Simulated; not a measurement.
input.yaml

```yaml
crystal:
  lattice:
    - [-1.7318078585, 1.7317912427, 1.1947175408]
    - [1.7317912427, -1.7318078585, 1.1947175408]
    - [2.8449902739, 2.8449902739, -1.1947479727]
  atoms:
    - { symbol: Cr, position: [0.9999949424, 5.0576e-06, 1.0] }
    - { symbol: Cr, position: [0.7500050576, 0.2499949424, 0.5] }
hamiltonian:
  xc: pbe
  pseudopotentials:
    kind: paw_fr
    paw:
      Cr: "pseudopotentials/Cr.paw"
basis:
  ecutwfc: 420
  fft_grid_basis: typed
kpoints:
  mp_grid: { grid: [15, 15, 8], shift: [0, 0, 0] }
magnetization:
  noncollinear: true
  spin_orbit: true
scf:
  occupations: { method: fermi_dirac, width: 0.1 }
```

Terminal output

```
Warning: 4 symmetry operations that the atoms keep within the bar at which the run's group was sought (crystal.symmetry.tolerance 1.0e-5, or twice it) were not taken beside the 4 unitary ones that the detection took (of a slab, those that keep its plane). If the more symmetric cell is meant, write the vectors of crystal.lattice to more decimals, or, with the positions in fractional coordinates, give it by lengths and angles (which lays the cell in the standard orientation, to which the deck's other Cartesian keys then refer), with the lengths that are meant to be equal typed equal, the angles likewise, and each angle that the symmetry fixes typed at its exact value (of a frozen-density pass: in the run whose state it reads). The detection then takes those 4 too, where the atoms keep them as a group. The lattice (crystal.lattice as typed, or as saved on a frozen-density pass laid at its state's geometry) misses each of them by more than the tolerance, the farthest off changing a squared length by the fraction 3.5e-5. The run does not impose them: its cell is that one, or, where this deck is also told that its lattice was moved onto its group, that cell laid onto the operations that were taken. If the cell is strained on purpose, what lies past the tolerance is rightly left out.
Engine: dft, x86_64-unknown-linux-gnu
Pseudopotentials: kind: paw_fr
Pseudopotential: Cr, paw_fr, valence charge 14, recommended cutoff 420 eV (normal) 
Functional definition: PBE
  parameter kappa = 0.804
  parameter beta = 0.06672455060314922
  exchange = pbe_x(kappa = kappa, mu = beta*pi^2/3)
  correlation = pbe_c(beta = beta)
non-collinear run that drives no moment, with spin-orbit: no starting moment large enough to seed its density (crystal.atoms[].spin), no starting occupations that ask for one, no magnetisation constraint and no magnetic field, so the semilocal B_xc is pinned to zero
Crystal: 2 atoms, lattice volume = 23.545 Å³
Basis set: ecut = 420 eV, 455 PW (Γ)
Bands: 36, of which v1, the nominal top of the filled ones, is band 28 counted from 1 (27 counted from 0)
Symmetry: 4 space group operations + 4 with time reversal
Magnetic group: BNS 15.86 (UNI 93), of the structure as read, at distance tolerance 2.9e-5 Å
k-points: 488 of 1800
Projection manifold: j_resolved (fully-relativistic pseudo-atomic orbitals)
Non-local potential: Cr, projectors of the file, l = 0: 3, l = 1: 4, l = 2: 6, l = 3: 2
PAW form: soft (Blöchl's): semilocal exchange-correlation on the pseudo side does not see the compensation charge
PAW one-centre angular grid: Cr, 590 points (default); XC on 64 Gauss nodes
Initial density: superposition of atomic densities (chi_scale 0.1, normalization cell)
Initial wavefunctions: pseudopotential atomic-orbital guess
Functional: x = pbe(κ = 0.804, μ = 0.2195149727645171), c = pbe(β = 0.06672455060314922)
SCF iter   1: F=—  HF=-6758.483628 eV  |F-HF|=—  |Δ(HF+E_count)|=         —  Δρ=2.39e-1  dr2=1.10e1  dr2_m=0.00e0 (ungated)  ethr=3.10e-3  |M|=0.00e0 ∫|m|=0.00e0 μB  |m|>n=0.0e0 m-floor=0.0e0 τ_xc=0.0e0  β_m=0.30  ⟨swp⟩=5.9  Hψ=39033  notcnv=0
SCF iter   2: F=—  HF=-6756.202080 eV  |F-HF|=—  |Δ(HF+E_count)|=    2.28e0  Δρ=1.25e-1  dr2=3.20e0  dr2_m=0.00e0 (ungated)  ethr=3.10e-3  |M|=0.00e0 ∫|m|=0.00e0 μB  |m|>n=0.0e0 m-floor=0.0e0 τ_xc=0.0e0  β_m=0.44  ⟨swp⟩=2.3  Hψ=18725  notcnv=0
SCF iter   3: F=—  HF=-6755.366526 eV  |F-HF|=—  |Δ(HF+E_count)|=   8.36e-1  Δρ=2.72e-2  dr2=5.10e-2  dr2_m=0.00e0 (ungated)  ethr=3.10e-3  |M|=0.00e0 ∫|m|=0.00e0 μB  |m|>n=0.0e0 m-floor=0.0e0 τ_xc=0.0e0  β_m=0.64  ⟨swp⟩=2.6  Hψ=18532  notcnv=0
SCF iter   4: F=—  HF=-6755.345006 eV  |F-HF|=—  |Δ(HF+E_count)|=   2.15e-2  Δρ=4.73e-3  dr2=3.64e-3  dr2_m=0.00e0 (ungated)  ethr=1.82e-4  |M|=0.00e0 ∫|m|=0.00e0 μB  |m|>n=0.0e0 m-floor=0.0e0 τ_xc=0.0e0  β_m=0.82  ⟨swp⟩=2.0  Hψ=18521  notcnv=0
SCF iter   5: F=—  HF=-6755.346581 eV  |F-HF|=—  |Δ(HF+E_count)|=   1.57e-3  Δρ=4.36e-3  dr2=3.21e-3  dr2_m=0.00e0 (ungated)  ethr=1.30e-5  |M|=0.00e0 ∫|m|=0.00e0 μB  |m|>n=0.0e0 m-floor=0.0e0 τ_xc=0.0e0  β_m=0.84  ⟨swp⟩=9.5  Hψ=76651  notcnv=0  defer=636
automatic band count: the SCF goes on with 44 bands, as 36 were too few: the levels above may hold too much charge
SCF iter   6: F=—  HF=-6755.345863 eV  |F-HF|=—  |Δ(HF+E_count)|=   7.19e-4  Δρ=1.54e-3  dr2=3.99e-4  dr2_m=0.00e0 (ungated)  ethr=1.15e-5  |M|=0.00e0 ∫|m|=0.00e0 μB  |m|>n=0.0e0 m-floor=0.0e0 τ_xc=0.0e0  β_m=0.85  ⟨swp⟩=1.0  Hψ=12688  notcnv=0  defer=654
SCF iter   7: F=—  HF=-6755.345773 eV  |F-HF|=—  |Δ(HF+E_count)|=   9.01e-5  Δρ=2.66e-4  dr2=1.15e-5  dr2_m=0.00e0 (ungated)  ethr=1.42e-6  |M|=0.00e0 ∫|m|=0.00e0 μB  |m|>n=0.0e0 m-floor=0.0e0 τ_xc=0.0e0  β_m=0.88  ⟨swp⟩=2.0  Hψ=12707  notcnv=0  defer=654
SCF iter   8: F=—  HF=-6755.345766 eV  |F-HF|=—  |Δ(HF+E_count)|=   6.52e-6  Δρ=2.66e-5  dr2=1.02e-7  dr2_m=0.00e0 (ungated)  ethr=4.12e-8  |M|=0.00e0 ∫|m|=0.00e0 μB  |m|>n=0.0e0 m-floor=0.0e0 τ_xc=0.0e0  β_m=0.94  ⟨swp⟩=2.4  Hψ=14646  notcnv=0  defer=654
SCF iter   9: F=-6755.345766 eV  HF=-6755.345766 eV  |F-HF|=2.96e-10  |Δ(HF+E_count)|=   1.34e-8  Δρ=2.65e-6  dr2=8.91e-10  dr2_m=0.00e0 (ungated)  ethr=3.57e-10  |M|=0.00e0 ∫|m|=0.00e0 μB  |m|>n=0.0e0 m-floor=0.0e0 τ_xc=0.0e0  ⟨swp⟩=2.0  Hψ=19605  notcnv=0
SCF 1 converged in 9 iterations: F = -6755.345766 eV  dr2 = 8.91e-10
SCF converged after 9 iterations
Magnetization: |M| = 0.0000 μB,  M = (+0.0000, +0.0000, +0.0000) μB
Absolute magnetization: 0.0000 μB (∫|m|)
  site 0: m = (+0.0000, +0.0000, +0.0000) μB, |m| = 0.0000 μB  (R = 0.99 Å)
  site 1: m = (+0.0000, +0.0000, +0.0000) μB, |m| = 0.0000 μB  (R = 0.99 Å)
Free energy (F): -6755.345766 eV
Harris-Foulkes:  -6755.345766 eV  (|F-HF|=2.96e-10)
Internal energy: -6755.287927 eV  (E = F + TS)
E sigma→0 (E₀):  -6755.316846 eV
Entropy (-TS):   -0.057839 eV (-28.920 meV/atom)
Fermi energy:    18.878856 eV
--- Per-component energies (eV) ---
  E_band       = -298.883362
  E_kinetic    = 687.137418
  E_local      = -2401.237393  (includes V_loc(G=0)·N_el)
  E_nonlocal   = 157.682426
  E_hartree    = 1047.192017
  E_xc         = -280.185793
  E_vxc        = -357.495212  (∫ρ·V_xc dr)
  E_paw        = -2390.350980  (= ΣΔE_a)
  E_vpaw       = -479.353407  (= ΣTr[D̂ρ^β])
  E_aug_tail   = 0.000765  (compensation charges beyond the density's cutoff)
  E_ewald      = -3575.526387
  E_smearing   = -0.057839  (= −TS)
  E_closure    = 0.000000  (closes the sum)
  Σ components = -6755.345766   (vs F -6755.345766, Δ=0.00e0)
```

Launched by

```sh
dft run input.yaml --threads 1 --pin off --max-ram 3584MiB --backend cpu --events-out ev --progress --plain --runs-dir out
```

On 1 thread of Intel(R) Xeon(R) Platinum 8259CL CPU @ 2.50GHz (Skylake/Cascade Lake) (shared host) this took about 120 s of wall time and 120 s of CPU time.
